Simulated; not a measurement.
Level of theory: DFT PBE, scalar-relativistic, plane waves, PAW. All cells share a 420 eV cutoff and Γ-centred k meshes spaced at most about 0.3 Å⁻¹ (about 0.25 or finer for metals, 2π included). No spin polarisation.

Each guess is relaxed in cell and atoms at zero pressure, on a coarse mesh first where it starts far from rest and then on a converged one. The steps can't lower the symmetry of the start, but it can rise. Energies are static (0 K, no zero-point motion).

Two unrelaxed guesses for Ta₃N:

A.

```xyz
4
Lattice="3.8320 0.0000 0.0000 -1.9160 3.3186 0.0000 0.0000 0.0000 4.8603" Properties=species:S:1:pos:R:3 pbc="T T T"
Ta    0.9044    1.6903    1.8220
Ta    0.0000    3.2567    1.8220
Ta   -0.9044    1.6903    1.8220
N     1.9160    1.1062    0.2861
```

B.

```xyz
4
Lattice="2.1598 -2.2815 0.0000 2.1598 2.2815 0.0000 0.0000 0.0000 6.2956" Properties=species:S:1:pos:R:3 pbc="T T T"
Ta    2.1598    0.0000    5.0635
Ta    2.1598    0.0000    1.2320
Ta    2.1598    0.0000    3.1478
N     0.0000    0.0000    3.1478
```

Task: Do they relax into the same structure? If not, which is lower?

Result: No. B ends lower, by 100 meV/atom. A: P3m1 at 15.5 Å³/atom → P-6m2 at 19.5 Å³/atom; B: Cmmm at 15.5 Å³/atom → P4/mmm at 18.0 Å³/atom. Counting Ta atoms around N (those within 1.25 times the shortest such distance or 1.15 times the sum of covalent radii), the end of A has N 6 and the end of B has N 4. End of A. Conventional cell: a = 5.675 Å, c = 2.802 Å. Ta is surrounded by 2 N at 2.20 Å and 6 Ta at 2.73–2.95 Å; N is surrounded by 6 Ta at 2.20 Å and 2 N at 2.80 Å. End of B. Conventional cell: a = 2.895 Å, c = 8.588 Å. Ta on a site of symmetry 4mm is surrounded by 1 Ta at 2.67 Å and 5 Ta at 2.90–2.96 Å; Ta on a site of symmetry 4/mmm is surrounded by 4 N at 2.05 Å and 6 Ta at 2.90–2.96 Å; N is surrounded by 4 Ta at 2.05 Å.

Ends held by symmetry can be saddle points. Neither end is the lowest form computed: that has space group R-3m (No. 166) and lies 1.07 eV/atom below the better end. Even the lowest of the cells shown lies +0.50 eV/atom against the elements. Spin–orbit coupling, which can matter for Ta, is left out. Some types were kept out of the candidates beforehand, so the set may lack a known form.
